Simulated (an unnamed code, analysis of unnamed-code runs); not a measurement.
# Reproducing a measured local vibrational mode: V_K centre (self-trapped hole) in LiF

Subject: V_K centre (self-trapped hole) in LiF. Wanted: its local vibrational mode, in one set-up (PBE, 64-site cell, PBE lattice, 420 eV, k: the single point 1/4 1/4 1/4, symmetric start). The model is a cell of 64 host atoms. The frequencies come from force constants among the defect atom and its neighbours, with the masses of the isotopes named. Another start tests whether the structure found is the lowest.

**The experiment.** Stretch of the F2- molecule: 437 cm⁻¹, by Raman (inelastic light scattering) (quoted in “Dependence of polaron migration barriers on the fraction of Fock exchange in hybrid functionals: A systematic study of Vk centers in alkali halides”, 2023, A. S. Tygesen, J. H. Chang, J. M. García-Lastra, quoting earlier work (1978)).

Method: plane-wave PAW DFT, PBE; relaxation of all atoms of a defect supercell, in the unnamed code.

### 1. Set-up

The cell holds 64 atoms: 32 Li and 32 F. Cell: a = 8.134 Å, b = 8.134 Å, c = 8.134 Å, α = 90.0°, β = 90.0°, γ = 90.0°. It derives from LiF (space group Fm-3m). Nearest the centre at fractional (0.250, 0.375, 0.375): F8 at 0.99 Å, F31 at 0.99 Å, Li19 at 1.44 Å, Li12 at 1.44 Å, F21 at 2.49 Å, Li25 at 2.49 Å, F14 at 2.49 Å, Li2 at 2.49 Å. The cell carries charge +1.

The host's primitive cell comes from a first run (plane-wave PAW DFT, PBE; relaxation of the host's cell and atoms): vectors of 2.876, 2.876 and 2.876 Å. That is 8.41 Å³ an atom, 2.9 % over the diffraction cell's volume. The supercell is built on it.

### 2. Relaxation, charge +1

Every later number rests on the structure around the defect, so the atoms are relaxed at the host's lattice first.

The input, relax/input.yaml:

```yaml
relax:
  f_tol: 0.01
  max_steps: 80
  escape_saddle: false
crystal:
  lattice:
    - [8.13425752, 0.0, 0.0]
    - [0.0, 8.13425752, 0.0]
    - [0.0, 0.0, 8.13425752]
  atoms:
    - { symbol: Li, position: [0.0, 0.0, 0.0] }
    - { symbol: Li, position: [0.0, 0.25, 0.25] }
    - { symbol: Li, position: [0.25, 0.0, 0.25] }
    - { symbol: Li, position: [0.25, 0.25, 0.0] }
    - { symbol: F, position: [0.0, 0.0, 0.25] }
    - { symbol: F, position: [0.0, 0.25, 0.0] }
    - { symbol: F, position: [0.25, 0.0, 0.0] }
    - { symbol: F, position: [0.25, 0.289044744, 0.289044744] }
    - { symbol: Li, position: [0.0, 0.0, 0.5] }
    - { symbol: Li, position: [0.0, 0.25, 0.75] }
    - { symbol: Li, position: [0.25, 0.0, 0.75] }
    - { symbol: Li, position: [0.25, 0.25, 0.5] }
    - { symbol: F, position: [0.0, 0.0, 0.75] }
    - { symbol: F, position: [0.0, 0.25, 0.5] }
    - { symbol: F, position: [0.25, 0.0, 0.5] }
    - { symbol: F, position: [0.25, 0.25, 0.75] }
    - { symbol: Li, position: [0.0, 0.5, 0.0] }
    - { symbol: Li, position: [0.0, 0.75, 0.25] }
    - { symbol: Li, position: [0.25, 0.5, 0.25] }
    - { symbol: Li, position: [0.25, 0.75, 0.0] }
    - { symbol: F, position: [0.0, 0.5, 0.25] }
    - { symbol: F, position: [0.0, 0.75, 0.0] }
    - { symbol: F, position: [0.25, 0.5, 0.0] }
    - { symbol: F, position: [0.25, 0.75, 0.25] }
    - { symbol: Li, position: [0.0, 0.5, 0.5] }
    - { symbol: Li, position: [0.0, 0.75, 0.75] }
    - { symbol: Li, position: [0.25, 0.5, 0.75] }
    - { symbol: Li, position: [0.25, 0.75, 0.5] }
    - { symbol: F, position: [0.0, 0.5, 0.75] }
    - { symbol: F, position: [0.0, 0.75, 0.5] }
    - { symbol: F, position: [0.25, 0.460955256, 0.460955256] }
    - { symbol: F, position: [0.25, 0.75, 0.75] }
    - { symbol: Li, position: [0.5, 0.0, 0.0] }
    - { symbol: Li, position: [0.5, 0.25, 0.25] }
    - { symbol: Li, position: [0.75, 0.0, 0.25] }
    - { symbol: Li, position: [0.75, 0.25, 0.0] }
    - { symbol: F, position: [0.5, 0.0, 0.25] }
    - { symbol: F, position: [0.5, 0.25, 0.0] }
    - { symbol: F, position: [0.75, 0.0, 0.0] }
    - { symbol: F, position: [0.75, 0.25, 0.25] }
    - { symbol: Li, position: [0.5, 0.0, 0.5] }
    - { symbol: Li, position: [0.5, 0.25, 0.75] }
    - { symbol: Li, position: [0.75, 0.0, 0.75] }
    - { symbol: Li, position: [0.75, 0.25, 0.5] }
    - { symbol: F, position: [0.5, 0.0, 0.75] }
    - { symbol: F, position: [0.5, 0.25, 0.5] }
    - { symbol: F, position: [0.75, 0.0, 0.5] }
    - { symbol: F, position: [0.75, 0.25, 0.75] }
    - { symbol: Li, position: [0.5, 0.5, 0.0] }
    - { symbol: Li, position: [0.5, 0.75, 0.25] }
    - { symbol: Li, position: [0.75, 0.5, 0.25] }
    - { symbol: Li, position: [0.75, 0.75, 0.0] }
    - { symbol: F, position: [0.5, 0.5, 0.25] }
    - { symbol: F, position: [0.5, 0.75, 0.0] }
    - { symbol: F, position: [0.75, 0.5, 0.0] }
    - { symbol: F, position: [0.75, 0.75, 0.25] }
    - { symbol: Li, position: [0.5, 0.5, 0.5] }
    - { symbol: Li, position: [0.5, 0.75, 0.75] }
    - { symbol: Li, position: [0.75, 0.5, 0.75] }
    - { symbol: Li, position: [0.75, 0.75, 0.5] }
    - { symbol: F, position: [0.5, 0.5, 0.75] }
    - { symbol: F, position: [0.5, 0.75, 0.5] }
    - { symbol: F, position: [0.75, 0.5, 0.5] }
    - { symbol: F, position: [0.75, 0.75, 0.75] }
total_charge: 1
basis:
  ecutwfc: 420
  xc_grid: 2
hamiltonian:
  xc: pbe
kpoints:
  mp_grid: { grid: [1, 1, 1], shift: [0.25, 0.25, 0.25] }
magnetization:
  spin_polarized: true
  initial_magnetization: 1
  spin_locking: { lock_magnetization: hard }
scf:
  occupations: { method: fermi_dirac, width: 0.01 }
  max_iter: 120
output:
  forces: true
checkpoint:
  write: "../relax.run"
  compress: false
  write_wavefunctions: true
  write_every: 100000
```

Run with:

```bash
$ dft run input.yaml --threads 2 --pin off --max-ram 3768MiB --backend cpu --events-out ev --progress --plain --runs-dir out
```

Numbers of over 12 decimals in the logs are rounded to 6 here.

Output:

```text
[... repeated set-up lines and file paths are left out, and long positions are rounded to six places ...]
Engine: dft, aarch64-unknown-linux-gnu
Pseudopotentials: kind: paw
Pseudopotential: Li, paw, valence charge 3, recommended cutoff 420 eV (normal), Li.paw
Pseudopotential: F, paw, valence charge 7, recommended cutoff 420 eV (normal), F.paw
Functional definition: PBE
  parameter kappa = 0.804
  parameter beta = 0.066725
  exchange = pbe_x(kappa = kappa, mu = beta*pi^2/3)
  correlation = pbe_c(beta = beta)
Crystal: 64 atoms, lattice volume = 538.212 Å³
Basis set: ecut = 420 eV, 10443 PW (Γ), exchange–correlation on 120×120×120 points (8 copies of the dense FFT grid, shifted against one another)
Bands: 224, of which v1, the nominal top of the filled ones, is band 160 counted from 1 (159 counted from 0)
Symmetry: 4 space group operations
k-points: 1
Non-local potential: Li, projectors of the file, l = 0: 3, l = 1: 2, l = 2: 1
Non-local potential: F, projectors of the file, l = 0: 2, l = 1: 2, l = 2: 1
PAW form: soft (Blöchl's): semilocal exchange-correlation on the pseudo side does not see the compensation charge
PAW one-centre angular grid: Li, 110 points (default); XC on 64 Gauss nodes
PAW one-centre angular grid: F, 110 points (default); XC on 64 Gauss nodes
Initial density: superposition of atomic densities (chi_scale 0.1, normalization cell, long waves kept (reshape's long-wave potential 0.10 eV rms))
Starting moments: Σ|m| = 1 μB on 64 of 64 sites
Initial wavefunctions: pseudopotential atomic-orbital guess
Functional: x = pbe(κ = 0.804, μ = 0.219515), c = pbe(β = 0.066725)
SCF iter   1: F=—  HF=-32516.856729 eV  |F-HF|=—  |Δ(HF+E_count)|=         —  Δρ=4.00e-2 (↑2.70e-2 ↓4.00e-2)  dr2=1.30e1  dr2_m=1.02e0  M=1.000 μB ∫|m|=1.044 μB  β_m=0.30  ethr=3.10e-3  ⟨swp⟩=6.0  Hψ=1930  notcnv=0  defer=44
preconditioner: auto → Resta (q_TF=auto, 2.501 Å⁻¹)  ε∞=2.8  [insulator: Δε(μ)=0.965 eV  Ē_g=19.108 eV  σ=0.010 eV  W_gap=1.00  n_scr=146 (ndim 8)  ℏωp=25.6 eV  f_vac=0.000  D(μ)=0.00/eV (n_scr^D=0)  ε∞_Penn≈2.8]
spin=Collinear: Resta preconditioning applied to the charge; magnetization (m = ρ↑ − ρ↓) channel mixes plain (no charge-response kernel on spin).
SCF iter   2: F=—  HF=-32516.546483 eV  |F-HF|=—  |Δ(HF+E_count)|=   3.10e-1  Δρ=2.62e-2 (↑2.09e-2 ↓2.62e-2)  dr2=6.79e0  dr2_m=1.22e-1  M=1.000 μB ∫|m|=1.031 μB  β_m=0.38  ethr=3.10e-3  ⟨swp⟩=2.0  Hψ=724  notcnv=0  defer=112
SCF iter   3: F=—  HF=-32516.981248 eV  |F-HF|=—  |Δ(HF+E_count)|=   4.35e-1  Δρ=2.70e-2 (↑1.45e-2 ↓2.70e-2)  dr2=5.42e0  dr2_m=6.46e-1  M=1.000 μB ∫|m|=1.074 μB  β_m=0.27  ethr=2.13e-3  ⟨swp⟩=2.0  Hψ=724  notcnv=0  defer=112
SCF iter   4: F=—  HF=-32516.682531 eV  |F-HF|=—  |Δ(HF+E_count)|=   2.99e-1  Δρ=1.16e-2 (↑7.26e-3 ↓1.16e-2)  dr2=1.44e0  dr2_m=6.98e-2  M=1.000 μB ∫|m|=1.048 μB  β_m=0.44  ethr=1.70e-3  ⟨swp⟩=2.0  Hψ=629  notcnv=0  defer=112
SCF iter   5: F=—  HF=-32516.737119 eV  |F-HF|=—  |Δ(HF+E_count)|=   5.46e-2  Δρ=1.12e-2 (↑1.97e-3 ↓1.12e-2)  dr2=6.67e-1  dr2_m=1.51e-1  M=1.000 μB ∫|m|=1.088 μB  β_m=0.63  ethr=4.52e-4  ⟨swp⟩=2.0  Hψ=628  notcnv=0  defer=112
SCF iter   6: F=—  HF=-32516.774043 eV  |F-HF|=—  |Δ(HF+E_count)|=   3.69e-2  Δρ=8.10e-3 (↑1.01e-3 ↓8.10e-3)  dr2=4.85e-1  dr2_m=7.95e-2  M=1.000 μB ∫|m|=1.068 μB  β_m=0.57  ethr=2.09e-4  ⟨swp⟩=2.0  Hψ=448  notcnv=0  defer=112
SCF iter   7: F=—  HF=-32516.781902 eV  |F-HF|=—  |Δ(HF+E_count)|=   7.86e-3  Δρ=4.96e-3 (↑7.09e-4 ↓4.96e-3)  dr2=1.90e-1  dr2_m=2.84e-2  M=1.000 μB ∫|m|=1.063 μB  β_m=0.32  ethr=1.52e-4  ⟨swp⟩=2.0  Hψ=428  notcnv=0  defer=112
SCF iter   8: F=—  HF=-32516.783442 eV  |F-HF|=—  |Δ(HF+E_count)|=   1.54e-3  Δρ=1.10e-3 (↑3.16e-4 ↓1.10e-3)  dr2=6.93e-3  dr2_m=1.49e-3  M=1.000 μB ∫|m|=1.062 μB  β_m=0.32  ethr=5.96e-5  ⟨swp⟩=2.0  Hψ=352  notcnv=0  defer=112
SCF iter   9: F=—  HF=-32516.785325 eV  |F-HF|=—  |Δ(HF+E_count)|=   1.88e-3  Δρ=4.04e-3 (↑1.96e-4 ↓4.04e-3)  dr2=1.11e-1  dr2_m=1.95e-2  M=1.000 μB ∫|m|=1.062 μB  β_m=0.32  ethr=2.17e-6  ⟨swp⟩=2.0  Hψ=570  notcnv=0  defer=112
SCF iter  10: F=—  HF=-32516.784040 eV  |F-HF|=—  |Δ(HF+E_count)|=   1.29e-3  Δρ=6.52e-4 (↑1.12e-4 ↓6.52e-4)  dr2=2.58e-3  dr2_m=5.57e-4  M=1.000 μB ∫|m|=1.062 μB  β_m=0.19  ethr=2.17e-6  ⟨swp⟩=2.0  Hψ=351  notcnv=0  defer=112
SCF iter  11: F=—  HF=-32516.783931 eV  |F-HF|=—  |Δ(HF+E_count)|=   1.08e-4  Δρ=2.65e-4 (↑7.53e-5 ↓2.65e-4)  dr2=1.07e-3  dr2_m=7.05e-5  M=1.000 μB ∫|m|=1.061 μB  β_m=0.30  ethr=8.09e-7  ⟨swp⟩=1.5  Hψ=337  notcnv=0  defer=112
SCF iter  12: F=—  HF=-32516.784677 eV  |F-HF|=—  |Δ(HF+E_count)|=   7.46e-4  Δρ=4.59e-4 (↑5.50e-5 ↓4.59e-4)  dr2=1.71e-3  dr2_m=2.46e-4  M=1.000 μB ∫|m|=1.061 μB  β_m=0.47  ethr=3.37e-7  ⟨swp⟩=1.0  Hψ=336  notcnv=0  defer=112
SCF iter  13: F=—  HF=-32516.784604 eV  |F-HF|=—  |Δ(HF+E_count)|=   7.28e-5  Δρ=4.26e-5 (↑2.08e-5 ↓4.26e-5)  dr2=6.40e-5  dr2_m=1.74e-6  M=1.000 μB ∫|m|=1.061 μB  β_m=0.54  ethr=3.37e-7  ⟨swp⟩=1.0  Hψ=336  notcnv=0  defer=112
SCF iter  14: F=—  HF=-32516.784593 eV  |F-HF|=—  |Δ(HF+E_count)|=   1.14e-5  Δρ=3.17e-5 (↑1.47e-5 ↓3.17e-5)  dr2=1.73e-5  dr2_m=9.62e-7  M=1.000 μB ∫|m|=1.061 μB  β_m=0.55  ethr=2.01e-8  ⟨swp⟩=3.0  Hψ=561  notcnv=0  defer=112
SCF iter  15: F=—  HF=-32516.784589 eV  |F-HF|=—  |Δ(HF+E_count)|=   3.99e-6  Δρ=1.28e-5 (↑6.55e-6 ↓1.28e-5)  dr2=2.98e-6  dr2_m=1.64e-7  M=1.000 μB ∫|m|=1.061 μB  β_m=0.66  ethr=5.44e-9  ⟨swp⟩=2.0  Hψ=442  notcnv=0  defer=112
SCF iter  16: F=—  HF=-32516.784589 eV  |F-HF|=—  |Δ(HF+E_count)|=   9.21e-8  Δρ=6.95e-6 (↑3.57e-6 ↓6.95e-6)  dr2=9.29e-7  dr2_m=4.75e-8  M=1.000 μB ∫|m|=1.061 μB  β_m=0.80  ethr=7.84e-10  ⟨swp⟩=2.5  Hψ=777  notcnv=0
SCF iter  17: F=—  HF=-32516.784589 eV  |F-HF|=—  |Δ(HF+E_count)|=   1.11e-7  Δρ=1.14e-5 (↑2.95e-6 ↓1.14e-5)  dr2=9.55e-7  dr2_m=1.41e-7  M=1.000 μB ∫|m|=1.061 μB  β_m=0.72  ethr=2.91e-10  ⟨swp⟩=2.5  Hψ=777  notcnv=0
SCF iter  18: F=—  HF=-32516.784589 eV  |F-HF|=—  |Δ(HF+E_count)|=   6.36e-8  Δρ=5.56e-6 (↑1.31e-6 ↓5.56e-6)  dr2=2.61e-7  dr2_m=3.49e-8  M=1.000 μB ∫|m|=1.061 μB  β_m=0.80  ethr=2.91e-10  ⟨swp⟩=2.0  Hψ=759  notcnv=0
SCF iter  19: F=-32516.784588 eV  HF=-32516.784589 eV  |F-HF|=8.13e-8  |Δ(HF+E_count)|=   5.71e-9  Δρ=4.07e-6 (↑6.66e-7 ↓4.07e-6)  dr2=1.01e-7  dr2_m=2.02e-8  M=1.000 μB ∫|m|=1.061 μB  ethr=8.18e-11  ⟨swp⟩=2.0  Hψ=775  notcnv=0
SCF 1 converged in 19 iterations: F = -32516.784588 eV  dr2 = 1.01e-7
  greatest PAW one-centre occupation: 1.000 electrons in one spin orbital (limit 2), on the Li atom at site 18 (counted from 0), in its partial waves of l = 0
relax step   1: F+E_penalty+E_count = -32516.78458843 eV  Δ(F+E_penalty+E_count) = +0.000e0 eV  max|allowed force component| = 2.562e0 eV/Å  Δτ_max = 0.0000 Å  (19 SCF iters, dr2 threshold 2.50e-6 eV, accepted)
[... the SCF cycles and remarks between the steps are left out from here to the last step ...]
relax step   2: F+E_penalty+E_count = -32517.49423022 eV  Δ(F+E_penalty+E_count) = -7.096e-1 eV  max|allowed force component| = 1.498e0 eV/Å  Δτ_max = 0.1002 Å  (13 SCF iters, dr2 threshold 1.00e-4 eV, accepted)
relax step   3: F+E_penalty+E_count = -32518.06323885 eV  Δ(F+E_penalty+E_count) = -5.690e-1 eV  max|allowed force component| = 5.913e-1 eV/Å  Δτ_max = 0.2000 Å  (15 SCF iters, dr2 threshold 1.00e-4 eV, accepted)
relax step   4: F+E_penalty+E_count = -32518.19512076 eV  Δ(F+E_penalty+E_count) = -1.319e-1 eV  max|allowed force component| = 2.441e-2 eV/Å  Δτ_max = 0.1495 Å  (8 SCF iters, dr2 threshold 5.45e-5 eV, accepted)
relax step   5: F+E_penalty+E_count = -32518.19512531 eV  Δ(F+E_penalty+E_count) = -4.551e-6 eV  max|allowed force component| = 2.433e-2 eV/Å  Δτ_max = 0.0000 Å  (5 SCF iters, accepted)
SCF iter   1: F=—  HF=-32518.196449 eV  |F-HF|=—  |Δ(HF+E_count)|=         —  Δρ=1.06e-3 (↑3.48e-4 ↓1.06e-3)  dr2=9.25e-3  dr2_m=1.15e-3  M=1.000 μB ∫|m|=1.060 μB  β_m=0.30  ethr=4.82e-6  ⟨swp⟩=5.0  Hψ=1114  notcnv=0  defer=112
SCF iter   2: F=—  HF=-32518.195974 eV  |F-HF|=—  |Δ(HF+E_count)|=   4.75e-4  Δρ=3.96e-4 (↑2.90e-4 ↓3.96e-4)  dr2=2.66e-3  dr2_m=1.29e-4  M=1.000 μB ∫|m|=1.060 μB  β_m=0.36  ethr=2.90e-6  ⟨swp⟩=1.0  Hψ=516  notcnv=0  defer=112
SCF iter   3: F=—  HF=-32518.195778 eV  |F-HF|=—  |Δ(HF+E_count)|=   1.95e-4  Δρ=2.58e-4 (↑1.81e-4 ↓2.58e-4)  dr2=1.05e-3  dr2_m=3.90e-5  M=1.000 μB ∫|m|=1.060 μB  β_m=0.43  ethr=8.33e-7  ⟨swp⟩=1.0  Hψ=336  notcnv=0  defer=112
SCF iter   4: F=—  HF=-32518.195695 eV  |F-HF|=—  |Δ(HF+E_count)|=   8.30e-5  Δρ=1.93e-4 (↑8.05e-5 ↓1.93e-4)  dr2=3.18e-4  dr2_m=3.30e-5  M=1.000 μB ∫|m|=1.060 μB  β_m=0.44  ethr=3.28e-7  ⟨swp⟩=2.0  Hψ=484  notcnv=0  defer=112
SCF iter   5: F=—  HF=-32518.195653 eV  |F-HF|=—  |Δ(HF+E_count)|=   4.26e-5  Δρ=1.08e-4 (↑3.70e-5 ↓1.08e-4)  dr2=3.42e-5  dr2_m=2.08e-5  M=1.000 μB ∫|m|=1.060 μB  β_m=0.64  ethr=9.97e-8  ⟨swp⟩=2.0  Hψ=457  notcnv=0  defer=112
SCF iter   6: F=—  HF=-32518.196453 eV  |F-HF|=—  |Δ(HF+E_count)|=   8.00e-4  Δρ=8.95e-5 (↑2.35e-5 ↓8.95e-5)  dr2=5.31e-5  dr2_m=7.14e-6  M=1.000 μB ∫|m|=1.060 μB  β_m=0.49  ethr=1.07e-8  ⟨swp⟩=2.0  Hψ=537  notcnv=0  defer=112
SCF iter   7: F=—  HF=-32518.196448 eV  |F-HF|=—  |Δ(HF+E_count)|=   5.46e-6  Δρ=2.51e-5 (↑9.69e-6 ↓2.51e-5)  dr2=4.36e-6  dr2_m=5.08e-7  M=1.000 μB ∫|m|=1.060 μB  β_m=0.43  ethr=1.07e-8  ⟨swp⟩=2.0  Hψ=483  notcnv=0  defer=112
SCF iter   8: F=—  HF=-32518.196447 eV  |F-HF|=—  |Δ(HF+E_count)|=   3.87e-7  Δρ=8.15e-6 (↑5.10e-6 ↓8.15e-6)  dr2=3.68e-7  dr2_m=6.24e-8  M=1.000 μB ∫|m|=1.060 μB  β_m=0.57  ethr=1.37e-9  ⟨swp⟩=1.5  Hψ=461  notcnv=0  defer=112
SCF iter   9: F=-32518.196447 eV  HF=-32518.196447 eV  |F-HF|=4.18e-8  |Δ(HF+E_count)|=   4.31e-8  Δρ=2.98e-6 (↑1.40e-6 ↓2.98e-6)  dr2=7.06e-8  dr2_m=6.93e-9  M=1.000 μB ∫|m|=1.060 μB  ethr=3.13e-11  ⟨swp⟩=3.0  Hψ=966  notcnv=0
SCF 6 converged in 9 iterations: F = -32518.196447 eV  dr2 = 7.06e-8
relax step   6: F+E_penalty+E_count = -32518.19644725 eV  Δ(F+E_penalty+E_count) = -1.322e-3 eV  max|allowed force component| = 2.868e-3 eV/Å  Δτ_max = 0.0090 Å  (9 SCF iters, accepted)
NSCF: frozen V_eff on 1 k-points
the band table was solved once a step of the walk had ended and its energy, with any forces and stress, was formed, with the checks that follow a solve (1940 applications of the Hamiltonian). They found nothing against the state; [...]
SCF converged after 9 iterations
Stability checked in part: among states of this total moment the steps that led to this state did not find it unstable. No probe was made; neither looks for a lower state of another moment (fixed_total_moment; see scf.lower_state_search)
Magnetization: 1.0000 μB (160.0000 up, 159.0000 down)
Absolute magnetization: 1.0601 μB (∫|ρ↑−ρ↓|, with the PAW one-centre terms)
Spin contamination: 0.0002 ħ² per cell (⟨S²⟩ above its minimum at these occupations)
Per-site moments (μB) at R_I (Å): [(-0.000102761, 0.838664), (-0.000102793, 0.838651), (-0.000101924, 0.838727), [... 61 left out ...]
Free energy (F): -32518.196447 eV
Harris-Foulkes:  -32518.196447 eV  (|F-HF|=4.18e-8)
Internal energy: -32518.182026 eV  (E = F + TS)
E sigma→0 (E₀):  -32518.189237 eV
Entropy (-TS):   -0.014421 eV (-0.225 meV/atom)
Fermi energy:    0.688051 (↑ 5.344612, ↓ 0.688051) eV
--- Per-component energies (eV) ---
  E_band       = -3846.977631
  E_kinetic    = 7350.294862
  E_local      = -20756.129715  (includes V_loc(G=0)·N_el)
  E_nonlocal   = 1289.851708
  E_hartree    = 7272.692429
  E_xc         = -2924.978193
  E_vxc        = -3751.286669  (∫ρ·V_xc dr)
  E_paw        = -7093.355221  (= ΣΔE_a)
  E_vpaw       = -2525.164306  (= ΣTr[D̂ρ^β])
  E_aug_tail   = 0.071563  (compensation charges beyond the density's cutoff)
  E_ewald      = -17656.629459
  E_smearing   = -0.014421  (= −TS)
  E_closure    = -0.000000  (closes the sum)
  E_deformation_potential = 15.115856  (in the stress; not in F)
  Σ components = -32518.196447   (vs F -32518.196447, Δ=0.00e0)
--- Forces (eV/Å), atoms counted from 1 ---
  atom   1  Li    -0.00130063    -0.00169436    -0.00169436
  atom   2  Li    -0.00021371     0.00155184     0.00155184
  [... 5 atoms left out ...]
  atom   8  F      0.00051123    -0.00044591    -0.00044591
  [... 3 atoms left out ...]
  atom  12  Li     0.00000000     0.00117273    -0.00117273
  [... 1 atom left out ...]
  atom  14  F     -0.00017692    -0.00084945     0.00069167
  [... 4 atoms left out ...]
  atom  19  Li     0.00000000    -0.00117273     0.00117273
  [... 1 atom left out ...]
  atom  21  F     -0.00017692     0.00069167    -0.00084945
  [... 3 atoms left out ...]
  atom  25  Li     0.00118394    -0.00084284    -0.00084284
  [... 5 atoms left out ...]
  atom  31  F     -0.00051123     0.00044591     0.00044591
  [... 21 atoms left out ...]
  atom  53  F      0.00017692     0.00084945    -0.00069167
  [... 3 atoms left out ...]
  atom  57  Li     0.00021371    -0.00155184    -0.00155184
  [... 7 atoms left out ...]
  max |Σ_I F_I| component: 1.08e-18 eV/Å
--- Band table (eV) ---
  k-point 0 ↑: bands = ["-40.1349", "-40.1184", "-40.1180", "-40.1177", [... 216 left out ...] "18.3629", "18.3630", "18.3630", "18.6886"]
  k-point 0 ↓: bands = ["-40.1354", "-40.1189", "-40.1186", "-40.1182", [... 216 left out ...] "18.3674", "18.3675", "18.3676", "18.6955"]
--- Relaxed structure (6 steps of the walk, 6 accepted, 0 SCFs on fresh bases) ---
  F+E_penalty+E_count = -32518.19644725 eV   max|allowed force component| = 2.868e-3 eV/Å
  atoms:
    - { symbol: Li, position: [2.894250329443823e-5, 5.762381555509963e-5, 5.762381555509974e-5] }
    - { symbol: Li, position: [-1.4089433846252736e-5, 0.249931, 0.249931] }
    [... 5 atoms left out ...]
    - { symbol: F, position: [0.249972, 0.250003, 0.250003] }
    [... 3 atoms left out ...]
    - { symbol: Li, position: [0.25, 0.249987, 0.500013] }
    [... 1 atom left out ...]
    - { symbol: F, position: [1.3680901364613232e-6, 0.250007, 0.499992] }
    [... 4 atoms left out ...]
    - { symbol: Li, position: [0.25, 0.500013, 0.249987] }
    [... 1 atom left out ...]
    - { symbol: F, position: [1.3680901364613232e-6, 0.499992, 0.250007] }
    [... 3 atoms left out ...]
    - { symbol: Li, position: [-5.44132821352813e-5, 0.500029, 0.500029] }
    [... 5 atoms left out ...]
    - { symbol: F, position: [0.250028, 0.499997, 0.499997] }
    [... 21 atoms left out ...]
    - { symbol: F, position: [0.499999, 0.499993, 0.250008] }
    [... 3 atoms left out ...]
    - { symbol: Li, position: [0.500014, 0.500069, 0.500069] }
    [... 7 atoms left out ...]
```

The job ended after 1.8 min (2 threads of Arm Neoverse V2, shared host; peak memory 1.5 GiB; 3.4 min of CPU time).

[end of part 1 of 2]

[Logs are printed without paths, hosts, clocks, repeated set-up lines and the standing remarks that a program may print on its own settings, such as how far it seeks lower states.]

[Hosts, paths, dates, database ids (printed as entryN), source tags and the programs' standing remarks are cut or masked in the printed files.]

[For some hosts the program warned that the k-mesh of the response run may be too coarse for force constants and the static dielectric constant; such warnings are not shown here.]
